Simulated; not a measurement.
# Cl on Co(0001): change of the work function, part 2 of 4

Aim: the work function of Co(0001) at several coverages of Cl (fcc site), and the dipole that each adsorbate carries.

Plane-wave DFT, PBE, built-in PAW (set soft_1); PAW set soft_1.

So far, work function, upper face (eV): step 2 (the clean slab) 4.92.

## Step 3: The covered slab, k-mesh 4×4×1, coverage 0.111 ML

System of this step: Cl/Co(0001). The cell holds 37 atoms: 36 Co and 1 Cl. Its edges and angles: a = 7.530 Å, b = 7.530 Å, c = 25.874 Å, α = 90.0°, β = 90.0°, γ = 60.0°. Vacuum lies along c.

The clean slab as it ended is repeated in the plane and the adsorbate is set on one face; the cell's size fixes the coverage, and the k-mesh shrinks with it to keep the sampling density about even. Adsorbate and upper layers relax, since the dipole depends on the height.

input.yaml

```yaml
crystal:
  lattice:
    - [7.53, 0.0, 0.0]
    - [3.765, 6.5211712905, 0.0]
    - [0.0, 0.0, 25.8741378077]
  atoms:
    - { symbol: Co, position: [0.2222222222, 0.2222222222, 0.3478376774], spin: 1.82 }
    - { symbol: Co, position: [0.0, 0.0, 0.4265112168], spin: 1.76 }
    - { symbol: Co, position: [0.2222222222, 0.2222222222, 0.5055591013], spin: 1.74 }
    - { symbol: Co, position: [0.0, 0.0, 0.5807412713], spin: 1.79 }
    - { symbol: Co, position: [0.2222222222, 0.5555555556, 0.3478376774], spin: 1.82 }
    - { symbol: Co, position: [0.0, 0.3333333333, 0.4265112168], spin: 1.76 }
    - { symbol: Co, position: [0.2222222222, 0.5555555556, 0.5055591013], spin: 1.74 }
    - { symbol: Co, position: [0.0, 0.3333333333, 0.5807412713], spin: 1.79 }
    - { symbol: Co, position: [0.2222222222, 0.8888888889, 0.3478376774], spin: 1.82 }
    - { symbol: Co, position: [0.0, 0.6666666667, 0.4265112168], spin: 1.76 }
    - { symbol: Co, position: [0.2222222222, 0.8888888889, 0.5055591013], spin: 1.74 }
    - { symbol: Co, position: [0.0, 0.6666666667, 0.5807412713], spin: 1.79 }
    - { symbol: Co, position: [0.5555555556, 0.2222222222, 0.3478376774], spin: 1.82 }
    - { symbol: Co, position: [0.3333333333, 0.0, 0.4265112168], spin: 1.76 }
    - { symbol: Co, position: [0.5555555556, 0.2222222222, 0.5055591013], spin: 1.74 }
    - { symbol: Co, position: [0.3333333333, 0.0, 0.5807412713], spin: 1.79 }
    - { symbol: Co, position: [0.5555555556, 0.5555555556, 0.3478376774], spin: 1.82 }
    - { symbol: Co, position: [0.3333333333, 0.3333333333, 0.4265112168], spin: 1.76 }
    - { symbol: Co, position: [0.5555555556, 0.5555555556, 0.5055591013], spin: 1.74 }
    - { symbol: Co, position: [0.3333333333, 0.3333333333, 0.5807412713], spin: 1.79 }
    - { symbol: Co, position: [0.5555555556, 0.8888888889, 0.3478376774], spin: 1.82 }
    - { symbol: Co, position: [0.3333333333, 0.6666666667, 0.4265112168], spin: 1.76 }
    - { symbol: Co, position: [0.5555555556, 0.8888888889, 0.5055591013], spin: 1.74 }
    - { symbol: Co, position: [0.3333333333, 0.6666666667, 0.5807412713], spin: 1.79 }
    - { symbol: Co, position: [0.8888888889, 0.2222222222, 0.3478376774], spin: 1.82 }
    - { symbol: Co, position: [0.6666666667, 0.0, 0.4265112168], spin: 1.76 }
    - { symbol: Co, position: [0.8888888889, 0.2222222222, 0.5055591013], spin: 1.74 }
    - { symbol: Co, position: [0.6666666667, 0.0, 0.5807412713], spin: 1.79 }
    - { symbol: Co, position: [0.8888888889, 0.5555555556, 0.3478376774], spin: 1.82 }
    - { symbol: Co, position: [0.6666666667, 0.3333333333, 0.4265112168], spin: 1.76 }
    - { symbol: Co, position: [0.8888888889, 0.5555555556, 0.5055591013], spin: 1.74 }
    - { symbol: Co, position: [0.6666666667, 0.3333333333, 0.5807412713], spin: 1.79 }
    - { symbol: Co, position: [0.8888888889, 0.8888888889, 0.3478376774], spin: 1.82 }
    - { symbol: Co, position: [0.6666666667, 0.6666666667, 0.4265112168], spin: 1.76 }
    - { symbol: Co, position: [0.8888888889, 0.8888888889, 0.5055591013], spin: 1.74 }
    - { symbol: Co, position: [0.6666666667, 0.6666666667, 0.5807412713], spin: 1.79 }
    - { symbol: Cl, position: [0.1111111111, 0.1111111111, 0.6521623226] }
magnetization:
  spin_polarized: true
kpoints:
  mp_grid: { grid: [4, 4, 1] }
hamiltonian:
  xc: pbe
  pseudopotentials: { kind: paw, paw: { folder: soft_1 } }
scf:
  occupations: { method: fermi_dirac, width: 0.1 }
  convergence: { dr2_threshold: 1.0e-08 }
efield:
  axis: 3
  dipole_correction: true
  ramp_position: 0.97
  ramp_width: 0.06
relax:
  f_tol: 0.02
  max_steps: 60
  constraints:
    - { sites: [0, 1, 4, 5, 8, 9, 12, 13, 16, 17, 20, 21, 24, 25, 28, 29, 32, 33] }
output:
  write_potential: true
  write_density: true
  volumetric_format: npy
```

Run with:

```
dft run input.yaml --threads 4 --pin off --max-ram 16384MiB --backend cpu --events-out ev --progress --plain --runs-dir out
```

Numbers of over 12 decimals in the logs are rounded to 6 here.

What it wrote:

```text
[...]
Crystal: 37 atoms, lattice volume = 1270.535 Å³
Basis set: ecut = 420 eV, 24939 PW (Γ), exchange–correlation on 108×108×360 points (8 copies of the dense FFT grid, shifted against one another)
Bands: 410, of which v1, the nominal top of the filled ones, is band 310 counted from 1 (309 counted from 0)
Symmetry: 6 space group operations
k-points: 4 of 16 (time reversal used)
[...]
Starting moments: Σ|m| = 63.99 μB on 36 of 37 sites
[...]
SCF iter   1: F=—  HF=-185594.356902 eV  |F-HF|=—  |Δ(HF+E_count)|=         —  Δρ=3.74e-2 (↑1.14e-2 ↓3.74e-2)  dr2=5.11e1  dr2_m=4.44e0  M=62.788 μB ∫|m|=64.805 μB  β_m=1.00  ethr=3.10e-3  p=-0.000 e·Å  D=-2.66e-7 V/Å  ΔV_dip=0.00 eV  dr2_dipole=1.30e-1  V_vac-E_F(+/−)=7.45/7.45 eV  ⟨swp⟩=8.2  Hψ=16040  notcnv=0  defer=314
[...]
SCF iter  16: F=-185610.475269 eV  HF=-185610.475269 eV  |F-HF|=1.04e-8  |Δ(HF+E_count)|=   2.13e-8  Δρ=5.09e-7 (↑1.65e-7 ↓5.09e-7)  dr2=4.48e-9  dr2_m=7.54e-10  M=61.582 μB ∫|m|=67.412 μB  ethr=1.00e-12  p=0.025 e·Å  D=3.59e-3 V/Å  ΔV_dip=-0.09 eV  dr2_dipole=1.38e-11  V_vac-E_F(+/−)=4.90/4.99 eV  ⟨swp⟩=5.9  Hψ=19568  notcnv=0
SCF 1 converged in 16 iterations: F = -185610.475269 eV  dr2 = 4.48e-9
[...]
relax step   1: F+E_penalty+E_count = -185610.47526872 eV  Δ(F+E_penalty+E_count) = +0.000e0 eV  max|allowed force component| = 2.764e-1 eV/Å  Δτ_max = 0.0000 Å  (16 SCF iters, accepted)
[...]
SCF iter  12: F=-185610.498139 eV  HF=-185610.498139 eV  |F-HF|=6.20e-9  |Δ(HF+E_count)|=   5.24e-9  Δρ=7.17e-7 (↑9.05e-8 ↓7.17e-7)  dr2=7.84e-9  dr2_m=1.46e-9  M=61.584 μB ∫|m|=67.415 μB  ethr=1.00e-12  p=0.024 e·Å  D=3.40e-3 V/Å  ΔV_dip=-0.09 eV  dr2_dipole=4.86e-11  V_vac-E_F(+/−)=4.90/4.99 eV  ⟨swp⟩=6.1  Hψ=17582  notcnv=0
SCF 2 converged in 12 iterations: F = -185610.498139 eV  dr2 = 7.84e-9
relax step   2: F+E_penalty+E_count = -185610.49813927 eV  Δ(F+E_penalty+E_count) = -2.287e-2 eV  max|allowed force component| = 1.917e-1 eV/Å  Δτ_max = 0.0163 Å  (12 SCF iters, accepted)
SCF iter   1: F=—  HF=-185610.516612 eV  |F-HF|=—  |Δ(HF+E_count)|=         —  Δρ=1.59e-3 (↑1.59e-3 ↓9.53e-4)  dr2=2.37e-2  dr2_m=1.32e-2  M=61.603 μB ∫|m|=67.435 μB  β_m=1.00  ethr=4.25e-5  p=0.024 e·Å  D=3.40e-3 V/Å  ΔV_dip=-0.09 eV  dr2_dipole=1.40e-4  V_vac-E_F(+/−)=4.90/4.99 eV  ⟨swp⟩=4.6  Hψ=8278  notcnv=0  defer=408
[...]
SCF iter  14: F=-185610.519260 eV  HF=-185610.519260 eV  |F-HF|=2.91e-11  |Δ(HF+E_count)|=   5.24e-9  Δρ=3.26e-7 (↑1.31e-7 ↓3.26e-7)  dr2=2.16e-9  dr2_m=2.65e-10  M=61.595 μB ∫|m|=67.431 μB  ethr=1.00e-12  p=0.023 e·Å  D=3.25e-3 V/Å  ΔV_dip=-0.08 eV  dr2_dipole=2.38e-11  V_vac-E_F(+/−)=4.90/4.99 eV  ⟨swp⟩=6.6  Hψ=18527  notcnv=0
SCF 3 converged in 14 iterations: F = -185610.519260 eV  dr2 = 2.16e-9
relax step   3: F+E_penalty+E_count = -185610.51926047 eV  Δ(F+E_penalty+E_count) = -2.112e-2 eV  max|allowed force component| = 4.454e-2 eV/Å  Δτ_max = 0.0393 Å  (14 SCF iters, accepted)
SCF iter   1: F=—  HF=-185610.519827 eV  |F-HF|=—  |Δ(HF+E_count)|=         —  Δρ=1.24e-4 (↑1.24e-4 ↓9.14e-5)  dr2=5.31e-4  dr2_m=8.78e-5  M=61.587 μB ∫|m|=67.423 μB  β_m=1.00  ethr=4.82e-7  p=0.023 e·Å  D=3.25e-3 V/Å  ΔV_dip=-0.08 eV  dr2_dipole=9.78e-5  V_vac-E_F(+/−)=4.90/4.99 eV  ⟨swp⟩=3.2  Hψ=6136  notcnv=0  defer=408
[...]
SCF iter  10: F=-185610.519486 eV  HF=-185610.519486 eV  |F-HF|=2.44e-9  |Δ(HF+E_count)|=   4.42e-9  Δρ=3.59e-7 (↑1.67e-7 ↓3.59e-7)  dr2=2.63e-9  dr2_m=2.17e-10  M=61.585 μB ∫|m|=67.420 μB  ethr=1.44e-12  p=0.025 e·Å  D=3.56e-3 V/Å  ΔV_dip=-0.09 eV  dr2_dipole=6.49e-11  V_vac-E_F(+/−)=4.90/4.99 eV  ⟨swp⟩=6.4  Hψ=19062  notcnv=0
SCF 4 converged in 10 iterations: F = -185610.519486 eV  dr2 = 2.63e-9
relax step   4: F+E_penalty+E_count = -185610.51948602 eV  Δ(F+E_penalty+E_count) = -2.255e-4 eV  max|allowed force component| = 6.331e-3 eV/Å  Δτ_max = 0.0083 Å  (10 SCF iters, accepted)
NSCF: frozen V_eff on 4 k-points
[...]
SCF converged after 10 iterations
Magnetization: 61.5847 μB (340.2923 up, 278.7077 down)
Absolute magnetization: 67.4828 μB (∫|ρ↑−ρ↓|, with the PAW one-centre terms)
[...]
Per-site moments (μB) at R_I (Å): [(1.818171, 1.030734), (1.765591, 1.029590), (1.774224, 0.995350), (1.701548, 0.961942), (1.821462, 1.030734), (1.765591, 1.029590), (1.729570, 0.994997), (1.701548, 0.961942), (1.818171, 1.030734), (1.755700, 1.028377), (1.774224, 0.995350), (1.834858, 0.996741), (1.821462, 1.030734), (1.765591, 1.029590), (1.729570, 0.994997), (1.701548, 0.961942), (1.821462, 1.030734), (1.758789,  [...]
Free energy (F): -185610.519486 eV
[...]
Internal energy: -185609.322895 eV  (E = F + TS)
E sigma→0 (E₀):  -185609.921191 eV
Entropy (-TS):   -1.196591 eV (-32.340 meV/atom)
Fermi energy:    2.598879 eV
Dipole field:    D = 0.003551 V/Å  (p = 0.024935 e·Å, saw-weighted, corrected)
Work function:   Φ+ = 4.8954 eV   Φ− = 4.9873 eV
[...]
--- Forces (eV/Å), atoms counted from 1 ---
  atom   1  Co    -0.00260292    -0.00150280     0.49899989
  atom   2  Co     0.00032350     0.00018677    -0.45616167
  atom   3  Co    -0.00376140    -0.00217164     0.00252721
  atom   4  Co    -0.00070765    -0.00040856    -0.00202459
  atom   5  Co     0.00070946    -0.00040961     0.48495039
  atom   6  Co    -0.00000000    -0.00037355    -0.45616167
  atom   7  Co    -0.00232792     0.00134402    -0.00045046
  atom   8  Co    -0.00000000     0.00081712    -0.00202459
  atom   9  Co    -0.00000000     0.00300560     0.49899989
  atom  10  Co    -0.03582859     0.02068564    -0.51583174
  atom  11  Co     0.00000000     0.00434328     0.00252721
  atom  12  Co     0.00092929    -0.00053652     0.00125698
  atom  13  Co    -0.00000000     0.00081922     0.48495039
  atom  14  Co    -0.00032350     0.00018677    -0.45616167
  atom  15  Co    -0.00000000    -0.00268805    -0.00045046
  atom  16  Co     0.00070765    -0.00040856    -0.00202459
  atom  17  Co    -0.00070946    -0.00040961     0.48495039
  atom  18  Co    -0.01612825    -0.00931165    -0.50380848
  atom  19  Co     0.00232792     0.00134402    -0.00045046
  atom  20  Co    -0.00113944    -0.00065786    -0.00118925
  atom  21  Co    -0.00996702     0.00575446     0.48944802
  atom  22  Co     0.00000000     0.01862330    -0.50380848
  atom  23  Co    -0.00182525     0.00105381     0.00018007
  atom  24  Co    -0.00000000     0.00131571    -0.00118925
  atom  25  Co     0.00260292    -0.00150280     0.49899989
  atom  26  Co     0.00000000    -0.04137129    -0.51583174
  atom  27  Co     0.00376140    -0.00217164     0.00252721
  atom  28  Co    -0.00000000     0.00107305     0.00125698
  atom  29  Co    -0.00000000    -0.01150892     0.48944802
  atom  30  Co     0.01612825    -0.00931165    -0.50380848
  atom  31  Co     0.00000000    -0.00210762     0.00018007
  atom  32  Co     0.00113944    -0.00065786    -0.00118925
  atom  33  Co     0.00996702     0.00575446     0.48944802
  atom  34  Co     0.03582859     0.02068564    -0.51583174
  atom  35  Co     0.00182525     0.00105381     0.00018007
  atom  36  Co    -0.00092929    -0.00053652     0.00125698
  atom  37  Cl     0.00000000    -0.00000000     0.00633116
  max |Σ_I F_I| component: 2.03e-5 eV/Å
--- Band table (eV; the first three rows and the last of 8) ---
  k-point 0 ↑: bands = [... 306 lower, 1.4369, 1.4369, 1.4465, 1.4465, 1.4552, 1.4573, 1.4573, 1.4743, ... 96 higher]
  k-point 1 ↑: bands = [... 306 lower, 1.4473, 1.4498, 1.4577, 1.4927, 1.5044, 1.5114, 1.5295, 1.5542, ... 96 higher]
  k-point 2 ↑: bands = [... 306 lower, 1.4898, 1.5025, 1.5129, 1.5207, 1.5258, 1.5260, 1.5409, 1.5456, ... 96 higher]
  k-point 3 ↓: bands = [... 306 lower, 3.4554, 3.4728, 3.4889, 3.5001, 3.5115, 3.5195, 3.5239, 3.5351, ... 96 higher]
--- Relaxed structure (4 steps of the walk, 4 accepted, 0 SCFs on fresh bases) ---
  F+E_penalty+E_count = -185610.51948602 eV   max|allowed force component| = 6.331e-3 eV/Å
  atoms:
    - { symbol: Co, position: [0.222222, 0.222222, 0.347838] }
    - { symbol: Co, position: [1.1111101403313755e-11, 1.1111101403313757e-11, 0.426511] }
    - { symbol: Co, position: [0.221658, 0.221658, 0.506195] }
    - { symbol: Co, position: [-0.0020545, -0.0020545, 0.582681] }
    - { symbol: Co, position: [0.222222, 0.555556, 0.347838] }
    - { symbol: Co, position: [1.1111084274872951e-11, 0.333333, 0.426511] }
    - { symbol: Co, position: [0.221786, 0.555774, 0.504992] }
    - { symbol: Co, position: [-0.0020545, 0.337442, 0.582681] }
    - { symbol: Co, position: [0.222222, 0.888889, 0.347838] }
    - { symbol: Co, position: [-2.2222279572048365e-11, 0.666667, 0.426511] }
    - { symbol: Co, position: [0.221658, 0.890018, 0.506195] }
    - { symbol: Co, position: [-0.000129076, 0.666731, 0.579911] }
    - { symbol: Co, position: [0.555556, 0.222222, 0.347838] }
    - { symbol: Co, position: [0.333333, 1.1111101403313757e-11, 0.426511] }
    - { symbol: Co, position: [0.555774, 0.221786, 0.504992] }
    - { symbol: Co, position: [0.337442, -0.0020545, 0.582681] }
    - { symbol: Co, position: [0.555556, 0.555556, 0.347838] }
    - { symbol: Co, position: [0.333333, 0.333333, 0.426511] }
    - { symbol: Co, position: [0.555774, 0.555774, 0.504992] }
    - { symbol: Co, position: [0.335205, 0.335205, 0.579823] }
    - { symbol: Co, position: [0.555556, 0.888889, 0.347838] }
    - { symbol: Co, position: [0.333333, 0.666667, 0.426511] }
    - { symbol: Co, position: [0.554166, 0.889584, 0.505302] }
    - { symbol: Co, position: [0.335205, 0.662924, 0.579823] }
    - { symbol: Co, position: [0.888889, 0.222222, 0.347838] }
    - { symbol: Co, position: [0.666667, -2.222223468803194e-11, 0.426511] }
    - { symbol: Co, position: [0.890018, 0.221658, 0.506195] }
    - { symbol: Co, position: [0.666731, -0.000129076, 0.579911] }
    - { symbol: Co, position: [0.888889, 0.555556, 0.347838] }
    - { symbol: Co, position: [0.666667, 0.333333, 0.426511] }
    - { symbol: Co, position: [0.889584, 0.554166, 0.505302] }
    - { symbol: Co, position: [0.662924, 0.335205, 0.579823] }
    - { symbol: Co, position: [0.888889, 0.888889, 0.347838] }
    - { symbol: Co, position: [0.666667, 0.666667, 0.426511] }
    - { symbol: Co, position: [0.889584, 0.889584, 0.505302] }
    - { symbol: Co, position: [0.666731, 0.666731, 0.579911] }
    - { symbol: Cl, position: [0.111111, 0.111111, 0.652460] }
```

The job ended after 21 min (4 threads of Arm Neoverse V1, shared host; peak memory 10 GiB; 79 min of CPU time).

Relaxation path:

| step | energy less that of the first step (eV) | largest force component (eV/Å) |
| --- | --- | --- |
| 1 | 0.0000 | 0.2764 |
| 2 | -0.0229 | 0.1917 |
| 3 | -0.0440 | 0.0445 |
| 4 | -0.0442 | 0.0063 |

Forces are held to the 6 operations that the run works with; a distortion that breaks them can't arise in this run.

The atoms that moved most (Å):

| atom | dx | dy | dz | length |
| --- | --- | --- | --- | --- |
| Co4 | -0.023 | -0.013 | 0.050 | 0.057 |
| Co8 | 0.000 | 0.027 | 0.050 | 0.057 |
| Co16 | 0.023 | -0.013 | 0.050 | 0.057 |
| Co24 | 0.000 | -0.024 | -0.024 | 0.034 |
| Co32 | -0.021 | 0.012 | -0.024 | 0.034 |
| Co20 | 0.021 | 0.012 | -0.024 | 0.034 |
| Co28 | 0.000 | -0.001 | -0.021 | 0.021 |
| Co12 | -0.001 | 0.000 | -0.021 | 0.021 |

The relaxed structure:

```xyz
37
Lattice="7.5300 0.0000 0.0000 3.7650 6.5212 0.0000 0.0000 0.0000 25.8741" Properties=species:S:1:pos:R:3
Co    2.5100    1.4491    9.0000
Co    0.0000    0.0000   11.0356
Co    2.5036    1.4455   13.0974
Co   -0.0232   -0.0134   15.0764
Co    3.7650    3.6229    9.0000
Co    1.2550    2.1737   11.0356
Co    3.7625    3.6243   13.0662
Co    1.2550    2.2005   15.0764
Co    5.0200    5.7966    9.0000
Co    2.5100    4.3474   11.0356
Co    5.0200    5.8040   13.0974
Co    2.5093    4.3479   15.0047
Co    5.0200    1.4491    9.0000
Co    2.5100    0.0000   11.0356
Co    5.0200    1.4463   13.0662
Co    2.5332   -0.0134   15.0764
Co    6.2750    3.6229    9.0000
Co    3.7650    2.1737   11.0356
Co    6.2775    3.6243   13.0662
Co    3.7861    2.1859   15.0024
Co    7.5300    5.7966    9.0000
Co    5.0200    4.3474   11.0356
Co    7.5222    5.8011   13.0742
Co    5.0200    4.3230   15.0024
Co    7.5300    1.4491    9.0000
Co    5.0200    0.0000   11.0356
Co    7.5364    1.4455   13.0974
Co    5.0200   -0.0008   15.0047
Co    8.7850    3.6229    9.0000
Co    6.2750    2.1737   11.0356
Co    8.7850    3.6138   13.0742
Co    6.2539    2.1859   15.0024
Co   10.0400    5.7966    9.0000
Co    7.5300    4.3474   11.0356
Co   10.0478    5.8011   13.0742
Co    7.5307    4.3479   15.0047
Cl    1.2550    0.7246   16.8818
```

This step gave:

```
energy at zero smearing        : -185609.9212 eV
total moment                   : 61.58 μB
work function, upper face      : 4.895 eV
dipole along the normal        : 0.02493 e·Å
step between the vacuum levels : -0.09192 eV
```

Running mean over 2.03561 Å of the planar mean; the ramp of the sawtooth is left out. The electron's electrostatic potential energy less the Fermi level by z:

| z (Å) | electron's electrostatic potential energy less the Fermi level (eV) |
| --- | --- |
| 3.5 | 4.99 |
| 4.0 | 4.99 |
| 4.5 | 4.99 |
| 5.0 | 4.98 |
| 5.5 | 4.97 |
| 6.0 | 4.92 |
| 6.5 | 4.76 |
| 7.0 | 4.20 |
| 7.5 | 1.88 |
| 8.0 | -3.22 |
| 8.5 | -8.09 |
| 9.0 | -9.85 |
| 9.5 | -10.0 |
| 10.0 | -10.1 |
| 10.5 | -10.1 |
| 11.0 | -10.1 |
| 11.5 | -10.1 |
| 12.0 | -10.0 |
| 12.5 | -10.1 |
| 13.0 | -10.2 |
| 13.5 | -10.6 |
| 14.0 | -11.0 |
| 14.5 | -10.7 |
| 15.0 | -10.1 |
| 15.5 | -8.67 |
| 16.0 | -4.46 |
| 16.5 | 0.276 |
| 17.0 | 2.70 |
| 17.5 | 3.54 |
| 18.0 | 4.21 |
| 18.5 | 4.70 |
| 19.0 | 4.86 |
| 19.5 | 4.89 |
| 20.0 | 4.89 |
| 20.5 | 4.90 |
| 21.0 | 4.90 |
| 21.5 | 4.90 |
| 22.0 | 4.90 |
| 22.5 | 4.90 |

Site moment by element, in μB:

| element | atoms | mean | spread (r.m.s.) | least | largest |
| --- | --- | --- | --- | --- | --- |
| Co | 36 | 1.78 | 0.04 | 1.70 | 1.83 |
| Cl | 1 | 0.07 | 0.00 | 0.07 | 0.07 |

The atoms farthest from the mean of their element:

| atom | x, y, z (Å) | site moment (μB) |
| --- | --- | --- |
| Co8 | 1.26, 2.20, 15.08 | 1.70 |
| Co16 | 2.53, -0.01, 15.08 | 1.70 |
| Co4 | -0.02, -0.01, 15.08 | 1.70 |
| Co31 | 8.79, 3.61, 13.07 | 1.71 |
| Co35 | 10.05, 5.80, 13.07 | 1.71 |
| Co23 | 7.52, 5.80, 13.07 | 1.71 |
| Co28 | 5.02, 0.00, 15.00 | 1.83 |
| Co36 | 7.53, 4.35, 15.00 | 1.83 |

The relaxation took 4 steps and lowered the energy by 0.044 eV; the largest force on the free atoms ends at 0.0063 eV/Å.

The covered face has 4.90 eV, -0.03 eV against the clean one; the bare back face has moved by +0.00 eV, a measure of how thin the slab is.

(Part 2 of 4 ends here.)

[Logs are printed without paths, hosts, clocks, repeated set-up lines and the standing remarks that a program may print on its own settings, such as how far it seeks lower states.]

[Hosts, paths, dates, database ids (printed as entryN), source tags and the programs' standing remarks are cut or masked in the printed files.]

[Maps of the electrostatic potential energy from the program leave out the sawtooth potential of an applied field or a dipole correction, so their vacuum need not be flat; planar profiles and work functions include it.]
